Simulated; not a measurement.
Bands of SiRu

```
CELL_PARAMETERS angstrom
0.00000 2.65741 2.65741
2.65741 0.00000 2.65741
2.65741 2.65741 0.00000
ATOMIC_POSITIONS crystal
Ru 0.00000 0.00000 0.00000
Si 0.25000 0.25000 0.25000
```

Atoms are numbered in the order listed.

The conventional cell has a = 5.315 Å, b = 5.315 Å, c = 5.315 Å, α = 90.00°, β = 90.00°, γ = 90.00°. Ru (atom 1) is surrounded by 4 Si at 2.30 Å. Around Si (atom 2) lie 4 Ru at 2.30 Å.

The cell was built from the zincblende type and relaxed in the same program, and has space group F-43m; it needn't be a known or the stable phase.

Computed with an electronic-structure code, DFT, PBE, all-electron LAPW, Dirac equation with spin-orbit coupling.

Settings: a Γ-centred 11×11×11 k mesh, Fermi–Dirac smearing of 0.08 eV, basis error target 1 meV/atom, no spin polarisation.

Points in fractions of the reciprocal vectors of this cell: Γ (0, 0, 0), X (-0.5, -0.5, 0), U (-0.375, -0.375, 0.25), K (-0.375, 0, 0.375), L (0, 0, 0.5), W (-0.5, -0.25, 0.25). The path joins them by straight lines in the order Γ–X–U–K–Γ–L–W–X; legs that retrace an earlier one aren't tabulated. Energies are in eV from the top of the valence band.

Metal or insulator at this level of theory?

An insulator or semiconductor: gap 0.19 eV, indirect from W (-0.5, -0.25, 0.25) to the line L (0, 0, 0.5)–W (-0.5, -0.25, 0.25) (so small a gap may close at points that the mesh and path miss).

Tabulate bands 40 to 47, counted from the lowest band of the run, along the path.


```csv
k (1/Å),point,band 40,band 41,band 42,band 43,band 44,band 45,band 46,band 47
0.00,Γ,-2.86,-0.86,-0.86,-0.86,-0.86,7.33,7.33,7.64
0.24,,-2.79,-1.00,-1.00,-0.79,-0.79,6.69,6.69,6.82
0.47,,-2.51,-1.32,-1.32,-0.62,-0.62,5.14,5.14,5.31
0.71,,-2.05,-1.57,-1.57,-0.39,-0.39,3.60,3.60,3.77
0.95,,-1.52,-1.41,-1.41,-0.20,-0.20,1.94,1.94,2.41
1.18,X,-1.28,-1.10,-1.10,-0.11,-0.11,0.90,0.90,1.88
1.27,,-1.21,-1.09,-0.94,-0.17,-0.13,0.75,0.81,1.92
1.35,,-1.27,-0.94,-0.77,-0.28,-0.20,0.49,0.57,1.99
1.43,,-1.36,-0.87,-0.71,-0.41,-0.31,0.30,0.38,2.02
1.52,,-1.46,-1.00,-0.89,-0.54,-0.42,0.37,0.40,1.99
1.60,U,-1.58,-1.18,-1.14,-0.66,-0.54,0.62,0.63,1.92
1.74,,-1.49,-1.24,-1.19,-0.58,-0.49,0.67,0.72,1.86
1.89,,-1.41,-1.30,-1.24,-0.40,-0.34,0.59,0.69,1.86
2.03,,-1.41,-1.30,-1.24,-0.40,-0.34,0.59,0.69,1.86
2.18,,-1.49,-1.24,-1.19,-0.58,-0.49,0.67,0.72,1.86
2.32,K,-1.58,-1.18,-1.14,-0.66,-0.54,0.62,0.63,1.92
2.57,,-1.97,-1.02,-0.96,-0.76,-0.70,1.49,1.55,1.85
2.83,,-2.30,-1.19,-1.11,-0.44,-0.42,2.21,2.23,3.18
3.08,,-2.59,-1.14,-1.09,-0.72,-0.68,4.17,4.18,4.73
3.33,,-2.79,-0.97,-0.94,-0.85,-0.82,6.18,6.28,6.42
3.58,Γ,-2.86,-0.86,-0.86,-0.86,-0.86,7.33,7.33,7.64
3.78,,-2.82,-0.90,-0.89,-0.89,-0.86,6.30,6.30,7.42
3.99,,-2.68,-0.93,-0.93,-0.91,-0.85,4.36,4.36,6.82
4.19,,-2.55,-0.87,-0.87,-0.80,-0.73,2.43,2.43,6.00
4.40,,-2.50,-0.69,-0.69,-0.58,-0.53,0.89,0.89,5.28
4.60,L,-2.50,-0.60,-0.60,-0.44,-0.44,0.25,0.25,4.98
4.77,,-2.46,-0.63,-0.58,-0.45,-0.42,0.19,0.28,4.60
4.94,,-2.21,-0.78,-0.67,-0.47,-0.36,0.21,0.35,3.69
5.10,,-1.76,-1.12,-0.99,-0.44,-0.33,0.42,0.54,2.61
5.27,,-1.47,-1.17,-1.13,-0.32,-0.29,0.57,0.67,1.66
5.44,W,-1.84,-0.87,-0.74,-0.17,0.00,0.33,0.35,1.43
5.56,,-1.81,-0.85,-0.70,-0.26,-0.09,0.34,0.35,1.48
5.67,,-1.57,-0.74,-0.57,-0.47,-0.30,0.38,0.39,1.62
5.79,,-1.33,-0.75,-0.58,-0.48,-0.34,0.48,0.49,1.76
5.91,,-1.23,-1.02,-0.86,-0.22,-0.15,0.69,0.73,1.86
6.03,X,-1.28,-1.10,-1.10,-0.11,-0.11,0.90,0.90,1.88
```

The run behind this (2 atoms in its input) took 2.6 min of wall time on one thread (processor not recorded). The program was a development build.
